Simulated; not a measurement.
Theory: DFT PBE, scalar-relativistic, plane waves, PAW. All cells share a 420 eV cutoff and Γ-centred k meshes spaced about 0.3 Å⁻¹ or finer (0.25 for metals, 2π included). No spin polarisation.

All energies are static (0 K, no zero-point motion).

Two forms of MgZr2N2 were relaxed alike.

A.

```xyz
5
Lattice="3.5873 0.0000 0.0000 -1.7936 3.1067 0.0000 0.0000 0.0000 8.2866" Properties=species:S:1:pos:R:3 pbc="T T T"
Mg    0.0000    0.0000    4.1433
Zr    0.0000    2.0711    1.3002
Zr    1.7936    1.0356    6.9864
N     0.0000    2.0711    7.3688
N     1.7936    1.0356    0.9178
```

B.

```xyz
5
Lattice="-1.6195 1.6195 6.6690 1.6195 -1.6195 6.6690 1.6195 1.6195 -6.6690" Properties=species:S:1:pos:R:3 pbc="T T T"
Mg    0.0000    0.0000    0.0000
Zr    0.0000    0.0000    8.9042
Zr    0.0000    0.0000    4.4339
N     0.0000    0.0000   11.1287
N     0.0000    0.0000    2.2093
```

Question: Which form is favoured at zero pressure, and by what margin per atom?

Answer: B is lower, by 262 meV/atom. A has space group P-3m1 (No. 164), 18.5 Å³/atom and no gap on its mesh; B has space group I4/mmm (No. 139), 14.0 Å³/atom and no gap. Counting N atoms around Mg and Zr (those within 1.25 times the shortest such distance or 1.15 times the sum of covalent radii, 1.27 where that leaves under three; the shortest distance is added where it exceeds 1.18 times the sum of covalent radii), A has Mg 6 from 3.8 Å, Zr 4 and B has Mg 2, Zr 5. The denser one is the lower, and pressure would at first widen the difference. In A, Mg has 6 Zr at 3.52 Å, 6 Mg at 3.59 Å and 6 N at 3.83 Å; around Zr lie 4 N at 2.11–2.22 Å, 3 Zr at 3.32 Å and 3 Mg at 3.52 Å; N is surrounded by 4 Zr at 2.11–2.22 Å, 3 N at 2.77 Å, 6 N at 3.59 Å and 3 Mg at 3.83 Å. In B, around Mg lie 2 N at 2.21 Å and 8 Zr at 3.20 Å; Zr has 5 N at 2.22–2.29 Å, 8 Zr at 3.17–3.24 Å and 4 Mg at 3.20 Å; N is surrounded by 1 Mg at 2.21 Å and 5 Zr at 2.22–2.29 Å. Both come from trial cells of a structure search.

Trial moments fell under 0.15 μB along the way in P-3m1 and I4/mmm; another start might hold them. With atoms moved at random, B came back. A had no clear such test and can be a saddle point.

Wall times, where recorded: PBE single point (2 runs, 5 atoms), 8.4 to 24 s each on one thread; PBE cell relaxation (2 runs, 5 atoms), 59 s to 2.5 min each on one thread; PBE phonon run, 6.5 min on 3 threads. They ran on Arm Neoverse V1. Launch command of the longest: `dft run input.yaml --threads 3 --pin off --max-ram 7680MiB --backend cpu --events-out ev --progress --plain --runs-dir out`. This isn't a like-for-like benchmark. The hosts were shared, and the program was a development build.
